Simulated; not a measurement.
All numbers below come from DFT PBE, scalar-relativistic, plane waves, PAW. Settings: cutoff 420 eV, Γ-centred meshes spaced at most about 0.3 Å⁻¹ (2π included), Gaussian smearing. No spin polarisation in the final relaxations.

Temperature and zero-point effects are left out. All come from trial cells, and lower structures may exist.

Problem. Order these relaxed structures of Mg₅CdTe₆ by energy, lowest first, with the energy over the lowest of them.
A.

Space group P-3m1 (No. 164). a = 4.257 Å, b = 4.257 Å, c = 20.742 Å, α = 90.00°, β = 90.00°, γ = 120.00°
| atom | site | symmetry | x | y | z |
| --- | --- | --- | --- | --- | --- |
| Mg | 2c | 3m. | 0.0000 | 0.0000 | 0.3345 |
| Mg | 2c | 3m. | 0.0000 | 0.0000 | 0.8311 |
| Mg | 1b | -3m. | 0.0000 | 0.0000 | 0.5000 |
| Cd | 1a | -3m. | 0.0000 | 0.0000 | 0.0000 |
| Te | 2d | 3m. | 0.3333 | 0.6667 | 0.9128 |
| Te | 2d | 3m. | 0.3333 | 0.6667 | 0.2519 |
| Te | 2d | 3m. | 0.3333 | 0.6667 | 0.5828 |

B.

Space group P-4m2 (No. 115). a = 4.620 Å, b = 4.620 Å, c = 19.547 Å, α = 90.00°, β = 90.00°, γ = 90.00°
| atom | site | symmetry | x | y | z |
| --- | --- | --- | --- | --- | --- |
| Mg | 2e | 2mm. | 0.0000 | 0.0000 | 0.8314 |
| Mg | 2f | 2mm. | 0.5000 | 0.5000 | 0.6657 |
| Mg | 1d | -4m2 | 0.0000 | 0.0000 | 0.5000 |
| Cd | 1b | -4m2 | 0.5000 | 0.5000 | 0.0000 |
| Te | 2g | 2mm. | 0.5000 | 0.0000 | 0.5828 |
| Te | 2g | 2mm. | 0.5000 | 0.0000 | 0.2514 |
| Te | 2g | 2mm. | 0.0000 | 0.5000 | 0.0863 |

Solution. B (0 meV/atom), A (77 meV/atom). Forms: B Mg and Cd ordered on zinc blende sites, P-4m2; A Mg and Cd ordered on nickel arsenide sites, P-3m1. Counting Te atoms around Cd and Mg (those within 1.25 times the shortest such distance or 1.15 times the sum of covalent radii): B has Mg 4, Cd 4; A has Mg 6, Cd 6.

Spin–orbit coupling, which can matter for Te, is left out. Cells relaxed within their symmetry can be saddle points. Some candidate types were left out of the draw beforehand, so a known form may be missing.

Cost: of two of the runs behind this (PBE cell relaxation; inputs of 12 atoms), the shorter needed 4.6 min of wall time and the longer 8.9 min, on one thread of Intel Xeon at 2.5 GHz (Skylake/Cascade Lake). Launch command: `dft run input.yaml --threads 1 --pin off --max-ram 2560MiB --backend cpu --events-out ev --progress --plain --runs-dir out`. The hosts were shared with other jobs. The program was a development build.
